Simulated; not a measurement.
Input and command of a calculation (plane waves; scalar-relativistic PAW potentials unless the input names others):

```yaml
crystal:
  lattice:
    - [3.8369977981, 0.0, 0.0]
    - [0.0, 3.8369977981, 0.0]
    - [0.0, 0.0, 3.8369977981]
  atoms:
    - { symbol: La, position: [0.0, 0.0, 0.0] }
    - { symbol: Hg, position: [0.5, 0.5, 0.5] }
basis:
  ecutwfc: 420
kpoints:
  mp_grid: { grid: [12, 12, 12] }
hamiltonian:
  xc: pbesol
scf:
  occupations: { method: gaussian, width: 0.1 }
  algorithm: density_mixing
output:
  forces: true
  eigenvalues: true
  stress: true
```

```bash
dft run input.yaml --threads 4 --pin off --max-ram 10240MiB --backend cpu --events-out ev --progress --plain --runs-dir out
```

Abridged log:
```
Pseudopotentials: kind: paw
Pseudopotential: La, paw, valence charge 11, recommended cutoff 420 eV (normal)
Pseudopotential: Hg, paw, valence charge 20, recommended cutoff 420 eV (normal)
Functional definition: PBEsol
Crystal: 2 atoms, lattice volume = 56.490 Å³
Basis set: ecut = 420 eV, 1141 PW (Γ), exchange–correlation on 54×54×54 points (8 copies of the dense FFT grid, shifted against one another)
Bands: 20, of which v1, the nominal top of the filled ones, is band 16 counted from 1 (15 counted from 0)
Symmetry: 48 space group operations
Space group: Pm-3m (ITA 221), of the structure as read, at distance tolerance 3.8e-5 Å
k-points: 84 of 1728
Initial density: superposition of atomic densities (neutral atoms: chi_scale 0, normalization atom), corrected by the library's trained network
Initial wavefunctions: pseudopotential atomic-orbital guess
Functional: x = pbesol(κ = 0.804, μ = 0.12345679), c = pbesol(β = 0.046)
SCF iter   1: F=—  HF=-19830.384560 eV  |F-HF|=—  |Δ(HF+E_count)|=         —  Δρ=2.66e-3  dr2=2.82e-3  ethr=1.77e-3  ⟨swp⟩=4.0  Hψ=6775  notcnv=0
SCF iter   2: F=—  HF=-19830.383757 eV  |F-HF|=—  |Δ(HF+E_count)|=   8.03e-4  Δρ=1.31e-3  dr2=6.89e-4  ethr=9.09e-6  ⟨swp⟩=2.7  Hψ=3538  notcnv=0
SCF iter   3: F=—  HF=-19830.383600 eV  |F-HF|=—  |Δ(HF+E_count)|=   1.57e-4  Δρ=3.36e-4  dr2=6.96e-5  ethr=2.22e-6  ⟨swp⟩=2.2  Hψ=2666  notcnv=0
SCF iter   4: F=—  HF=-19830.383595 eV  |F-HF|=—  |Δ(HF+E_count)|=   5.42e-6  Δρ=6.14e-5  dr2=1.89e-6  ethr=2.25e-7  ⟨swp⟩=2.1  Hψ=2465  notcnv=0
SCF iter   5: F=—  HF=-19830.383595 eV  |F-HF|=—  |Δ(HF+E_count)|=   1.53e-7  Δρ=1.21e-5  dr2=1.03e-7  ethr=6.11e-9  ⟨swp⟩=2.0  Hψ=2940  notcnv=0
SCF iter   6: F=-19830.383595 eV  HF=-19830.383595 eV  |F-HF|=4.22e-10  |Δ(HF+E_count)|=   6.56e-9  Δρ=2.81e-6  dr2=3.20e-9  ethr=3.23e-10  ⟨swp⟩=6.5  Hψ=7499  notcnv=0
SCF 1 converged in 6 iterations: F = -19830.383595 eV  dr2 = 3.20e-9
SCF converged after 6 iterations
Free energy (F): -19830.383595 eV
Harris-Foulkes:  -19830.383595 eV  (|F-HF|=4.22e-10)
Internal energy: -19830.368226 eV  (E = F + TS)
E sigma→0 (E₀):  -19830.375911 eV
Entropy (-TS):   -0.015368 eV (-7.684 meV/atom)
Fermi energy:    13.793350 eV
--- Forces (eV/Å), atoms counted from 1 ---
  atom   1  La     0.00000000     0.00000000     0.00000000
  atom   2  Hg     0.00000000     0.00000000     0.00000000
--- Stress (GPa, compression-positive) ---
       -0.035654       0.000000       0.000000
        0.000000      -0.035654       0.000000
        0.000000       0.000000      -0.035654
  P = ⅓ Tr σ = -0.0357 GPa (-0.357 kbar)
```

Apart from outputs and empty bands, the input differs from a reference run on usual settings in scf.algorithm: left out → "density_mixing". The reference, at the same geometry (not necessarily relaxed), gave pressure -0.04 GPa, largest force 0.000 eV/Å, no gap on the mesh. This run converged in 6 SCF iterations with the reference's energy to 0.01 meV/atom, pressure -0.04 GPa, largest force 0.000 eV/Å, no gap on the mesh.

Spin-orbit coupling is left out, which matters for the bands of heavy elements. The CsCl structure is a prototype's; whether LaHg takes it wasn't checked.

It took 1.2 s on 4 threads of Arm Neoverse V2 (shared host), peak memory 0.41 GiB.
